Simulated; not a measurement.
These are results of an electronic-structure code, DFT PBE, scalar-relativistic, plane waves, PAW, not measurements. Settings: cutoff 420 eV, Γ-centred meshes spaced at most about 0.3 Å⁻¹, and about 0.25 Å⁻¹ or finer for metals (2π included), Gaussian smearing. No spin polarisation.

These are static total energies at zero pressure.

Two forms of Bi₃S were relaxed alike.

A.

```yaml
crystal:
  lattice:
    - [4.81694, 0.00000, 0.00000]
    - [0.00000, 4.81694, 0.00000]
    - [0.00000, 0.00000, 4.81694]
  atoms:
    - { symbol: Bi, position: [0.50000, 0.00000, 0.50000] }
    - { symbol: Bi, position: [0.00000, 0.50000, 0.50000] }
    - { symbol: Bi, position: [0.50000, 0.50000, 0.00000] }
    - { symbol: S, position: [0.00000, 0.00000, 0.00000] }
```

B.

```yaml
crystal:
  lattice:
    - [0.00000, 3.80256, 3.80256]
    - [3.80256, 0.00000, 3.80256]
    - [3.80256, 3.80256, 0.00000]
  atoms:
    - { symbol: Bi, position: [0.00000, 0.00000, 0.00000] }
    - { symbol: Bi, position: [0.25000, 0.25000, 0.25000] }
    - { symbol: Bi, position: [0.75000, 0.75000, 0.75000] }
    - { symbol: S, position: [0.50000, 0.50000, 0.50000] }
```

Problem. Which form is favoured at zero pressure, and by what margin per atom?

Solution. B is lower, by 184 meV/atom. A has Bi and S ordered on fcc sites, space group Pm-3m (No. 221), 27.9 Å³/atom and no gap on its mesh; B has the BiF3 (D0_3) type, space group Fm-3m (No. 225), 27.5 Å³/atom and no gap. Counting Bi atoms around S (those within 1.25 times the shortest such distance or 1.15 times the sum of covalent radii, 1.27 where that leaves under three; a plus sign parts nearer from farther groups; the shortest distance is added where it exceeds 1.18 times the sum of covalent radii), A has S 12 from 3.4 Å and B has S 8+6 from 3.3 Å. Even the lower one lies +0.15 eV/atom against the reference forms of the elements (uncorrected), so neither is stable at this level. In A, Bi is surrounded by 4 S at 3.41 Å and 8 Bi at 3.41 Å; S has 12 Bi at 3.41 Å. In B, Bi on a site of symmetry m-3m has 8 Bi at 3.29 Å and 6 S at 3.80 Å; Bi on a site of symmetry -43m is surrounded by 4 Bi at 3.29 Å, 4 S at 3.29 Å and 6 Bi at 3.80 Å; S is surrounded by 8 Bi at 3.29 Å and 6 Bi at 3.80 Å. Both come from invented guesses. The lowest form computed isn't among them: it has space group P-6m2 (No. 187), 28.2 Å³/atom and lies 86 meV/atom below the best shown.

These runs have no spin–orbit coupling, which can matter for Bi. In Pm-3m, Fm-3m an odd number of electrons in the primitive cell allows no gap without spin; a larger cell or a magnetic state could open one. Cells relaxed within their symmetry can be saddle points. Some structure types and database cells were kept out of the candidates from the start, so a known form may be missing.
